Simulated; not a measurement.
**Sn2GeO3: competing structures**

These are results of DFT PBE, scalar-relativistic, plane waves, PAW, not measurements. All cells share a 420 eV cutoff and Γ-centred k meshes spaced at most about 0.3 Å⁻¹ (about 0.25 or finer for metals, 2π included). No spin polarisation.

Energies over the elements count from the elements' standard structures at the same level (O₂ as a molecule), with no fitted energy shifts. The references include grey tin.

All energies are static (0 K, no zero-point motion). Larger cells and other orderings weren't all tried, so the list isn't exhaustive. Weakly bound directions are ill-defined at this level, which has no dispersion term (Pmn2_1 at 18.2 Å³/atom, Pmmn, P2_1/m, Pm, Pmn2_1 at 18.1 Å³/atom and others), and this can change margins and order among such cells. Kohn–Sham gaps at this level usually fall short of measured ones. The zero gap of Cmmm, P6/mmm, P-3m1, P4/mmm may come from the functional, which often closes small gaps.

Invented guesses were relaxed alike, and ends that match in structure were merged. ΔE counts from the first row. Coordination counts O atoms around Ge and Sn (those within 1.25 times the shortest such distance or 1.15 times the sum of covalent radii; a plus sign parts nearer from farther groups; the shortest distance is added where it is long for a bond; a slash parts the counts of unlike sites). The ends were matched against large subsets of the Crystallography Open Database and the Materials Project, so a missing match doesn't prove that a structure is unreported.

| # | reached from | type and space group | atoms | Å³/atom | coordination | ΔE (meV/atom) | gap on mesh (eV) | in databases |
| --- | --- | --- | --- | --- | --- | --- | --- | --- |
| 1 | a relaxed cell, shaken at random and relaxed again | Pmn2_1 (No. 31) | 12 | 18.2 | Sn 4, Ge 3 | 0 | 0.95 | no match |
| 2 | a cell proposed by chemical analogy | Pmmn (No. 59) | 12 | 17.8 | Sn 4, Ge 4 | 5 | 0.74 | no match |
| 3 | a relaxed cell, shaken at random and relaxed again | P2_1/m (No. 11) | 12 | 18.3 | Sn 3+1/4, Ge 3 | 8 | 0.94 | no match |
| 4 | a relaxed cell, shaken at random and relaxed again | Pm (No. 6) | 12 | 18.1 | Sn 4, Ge 3 | 8 | 0.91 | no match |
| 5 | a relaxed cell, shaken at random and relaxed again | Pmn2_1 (No. 31) | 12 | 18.1 | Sn 4, Ge 3 | 8 | 0.96 | no match |
| 6 | Ge/Sn ordered on a cell of SnO | P4/nmm (No. 129) | 12 | 17.6 | Sn 4, Ge 4 | 9 | 0.84 | no match |
| 7 | Ge/Sn ordered on a cell of SnO | P4/nmm (No. 129) | 12 | 17.6 | Sn 4, Ge 4 | 12 | 0.84 | no match |
| 8 | Ge/Sn ordered on a cell of SnO | P4mm (No. 99) | 12 | 17.6 | Sn 4, Ge 4 | 12 | 0.85 | no match |
| 9 | a cell proposed by chemical analogy | P4/nmm (No. 129) | 12 | 17.8 | Sn 4, Ge 4 | 16 | 0.64 | no match |
| 10 | Li2CeO3 type (Cmmm) | Cmmm (No. 65) | 6 | 15.7 | Sn 2, Ge 2+4 | 203 | 0.00 | no match |
| 11 | Dy2Al3Co type (R-3m) | R-3m (No. 166) | 6 | 17.8 | Sn 3, Ge 6 from 2.4 Å | 333 | 0.19 | no match |
| 12 | TmCo3B2 type (P6/mmm) | P6/mmm (No. 191) | 6 | 15.9 | Sn 6, Ge 12 from 3.4 Å | 714 | 0.00 | no match |
| 13 | Li3NdSb2 type (P-3m1) | P-3m1 (No. 164) | 6 | 14.6 | Sn 1+3, Ge 8 from 2.9 Å | 737 | 0.00 | no match |
| 14 | Al3Ni2Pt type (P4/mmm) | P4/mmm (No. 123) | 6 | 14.4 | Sn 8 from 2.7 Å, Ge 8 from 2.6 Å | 795 | 0.00 | no match |
| 15 | Eu2Si3Au type (P-6m2) | P-6m2 (No. 187) | 6 | 16.6 | Sn 6 from 2.6 Å, Ge 3 | 1035 | 0.00 | no match |

The lowest: Space group Pmn2_1 (No. 31), orthorhombic, a = 3.495 Å, b = 14.874 Å, c = 4.191 Å. Sn on its first site has 4 O at 2.20–2.32 Å; around Sn on its second site lie 4 O at 2.20–2.32 Å; Ge is surrounded by 1 O at 1.90 Å and 2 O at 2.07 Å; around O on its first site lie 4 Sn at 2.20–2.32 Å and 4 O at 2.75 Å; around O on its second site lie 4 Sn at 2.20–2.32 Å and 4 O at 2.75 Å; 1 more site not described. Its energy over the elements is −1.189 eV/atom. It lies below the elements, which doesn't yet make it stable against other compounds or structures. An observed structure of this formula, if there is one, may be missing.

Space group Pmn2_1 (No. 31). a = 3.495 Å, b = 14.874 Å, c = 4.191 Å, α = 90.00°, β = 90.00°, γ = 90.00°
| atom | site | symmetry | x | y | z |
| --- | --- | --- | --- | --- | --- |
| Sn | 2a | m.. | 0.5000 | 0.0968 | 0.0069 |
| Sn | 2a | m.. | 0.0000 | 0.2528 | 0.5078 |
| Ge | 2a | m.. | 0.5000 | 0.4322 | 0.9274 |
| O | 2a | m.. | 0.5000 | 0.1633 | 0.5068 |
| O | 2a | m.. | 0.0000 | 0.1862 | 0.0064 |
| O | 2a | m.. | 0.5000 | 0.5009 | 0.5446 |

The second: Space group Pmmn (No. 59), orthorhombic, a = 4.012 Å, b = 10.676 Å, c = 4.981 Å. Sn has 4 O at 2.21–2.28 Å; around Ge lie 2 O at 2.03 Å and 2 O at 2.18 Å; around O on a site of symmetry m lie 1 Ge at 2.03 Å, 3 Sn at 2.25–2.28 Å and 4 O at 2.65–2.78 Å; O on a site of symmetry mm2 has 2 Ge at 2.18 Å, 2 Sn at 2.21 Å and 4 O at 2.65 Å. Counting O atoms around Ge and Sn, the first has Sn 4, Ge 3 and the second has Sn 4, Ge 4. Shaken at random and relaxed again, row 6 falls into row 1, 9 meV/atom lower, so it is a saddle point or a shallow minimum. Cells without such a test can be saddle points.

Space group Pmmn:1 (No. 59). a = 4.012 Å, b = 10.676 Å, c = 4.981 Å, α = 90.00°, β = 90.00°, γ = 90.00°
```tsv
atom	site	symmetry	x	y	z
Sn	4e	m..	0.0000	0.8340	0.7627
Ge	2b	mm2	0.0000	0.5000	0.8004
O	4e	m..	0.0000	0.6605	0.0187
O	2a	mm2	0.0000	0.0000	0.0275
```

Some structure types and database cells were kept out of the candidates from the start, so a known form may be missing.
